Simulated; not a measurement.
Relaxed sheet of Zr2NF2 (a trial structure of the M2XT2 fcc type):

```
CELL_PARAMETERS angstrom
3.27345 0.00000 0.00000
-1.63673 2.83489 0.00000
0.00000 0.00000 34.00000
ATOMIC_POSITIONS crystal
Zr 0.33333 0.66667 0.53428
Zr 0.66667 0.33333 0.46572
N 0.00000 0.00000 0.50000
F 0.66667 0.33333 0.57346
F 0.33333 0.66667 0.42654
```

Method: DFT PBE+D3(BJ), scalar-relativistic, plane waves, PAW. Cutoff 420 eV; k points 12×12×1 on the computed 5-atom cell (Γ-centred); Gaussian smearing, width 0.10 eV; no spin polarisation. No periodic images along c.

Atoms relax at each strain; stress is positive in compression. Unstrained: gap none (metal or semimetal), thickness 4.996 Å.

Q: How does it respond to biaxial strain of -4, -2, +2, +4, +7 %?

A:
```csv
strain (%),ΔE (meV/cell),σxx (N/m),σyy (N/m),gap,thickness (Å)
-4,101.4,6.34,6.34,none (metal or semimetal),5.270
-2,16.3,1.69,1.69,none (metal or semimetal),5.156
+2,46.3,-3.92,-3.92,none (metal or semimetal),4.903
+4,181.5,-7.44,-7.44,none (metal or semimetal),4.818
+7,540.3,-11.94,-11.94,none (metal or semimetal),4.707
```

Spin polarisation was left out, and a magnetic state may lie lower.

Wall time of the runs with 5 atoms in the input, where recorded: PBE+D3(BJ) relaxation (5 runs), 43 to 56 s each; PBE+D3(BJ) cell relaxation, 58 s. They ran on one thread (processor not recorded). This isn't a like-for-like benchmark. The program was a development build.
